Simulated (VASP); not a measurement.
Wanted: the native input for a VASP 6.6.1 run.

- Task: single point
- Functional: PBE
- Potentials or basis: VASP PAW PBE potentials, release 64 (K_sv, S)
- Cutoff: 520 eV
- k mesh: 4 × 4 × 2
- Occupations: gaussian, width 0.1 eV
- Spin: no spin polarisation
- Dipole correction: no
- Further INCAR settings: ALGO = Normal; EDIFF = 1e-06; NBANDS = 33

The structure of K2S lies in POSCAR:

```
K2S
1.0
    4.5354708249      0.0000000000      0.0000000000
    0.0000000000      4.5354708249      0.0000000000
    0.0000000000      0.0000000000     13.6302290203
K S
4 2
Direct
    0.5000000000      0.0000000000      0.8509085640
    0.0000000000      0.5000000000      0.5949008525
    0.5000000000      0.0000000000      0.4050991475
    0.0000000000      0.5000000000      0.1490914360
    0.5000000000      0.0000000000      0.6440366367
    0.0000000000      0.5000000000      0.3559633633
```

The cell was built by a generator and needn't be a form met in nature.

The cell isn't the ideal one: ordered vacancies on the anion sites of rock salt (P4/nmm, No. 129).

One way to write it, as run:

INCAR

```
SYSTEM = K2S
PREC     = Accurate       ! precision mode
ENCUT    = 520            ! plane-wave cutoff, eV
EDIFF    = 1E-6           ! SCF threshold, eV
ISMEAR   = 0              ! smearing method
SIGMA    = 0.1            ! smearing width, eV
LREAL    = .False.        ! projectors in reciprocal space
LASPH    = .True.         ! aspherical terms in the spheres
NELM     = 100            ! most SCF steps
ALGO     = Normal         ! electronic algorithm
ISIF     = 2              ! what is computed and relaxed
LWAVE    = .False.        ! write WAVECAR
LCHARG   = .False.        ! write CHGCAR
GGA      = PE             ! functional
NBANDS   = 33             ! bands
```

KPOINTS

```
regular mesh
0
Gamma
  4 4 2
  0 0 0
```

Potentials or basis: VASP PAW PBE potentials, release 64 (K_sv, S).

Run with:

```bash
$ cat potpaw_PBE.64/K_sv/POTCAR potpaw_PBE.64/S/POTCAR > POTCAR
$ mpirun -np 1 vasp_std > vasp.out
```

Results of the run:

The pressure is 0.0 GPa. The largest force is 0.025 eV/Å and the band gap on the k mesh is none (metal or under the smearing width).

Wall time 79 s on 1 thread of Intel(R) Xeon(R) Platinum 8559C (Emerald Rapids), on a shared host, peak memory 0.39 GiB.
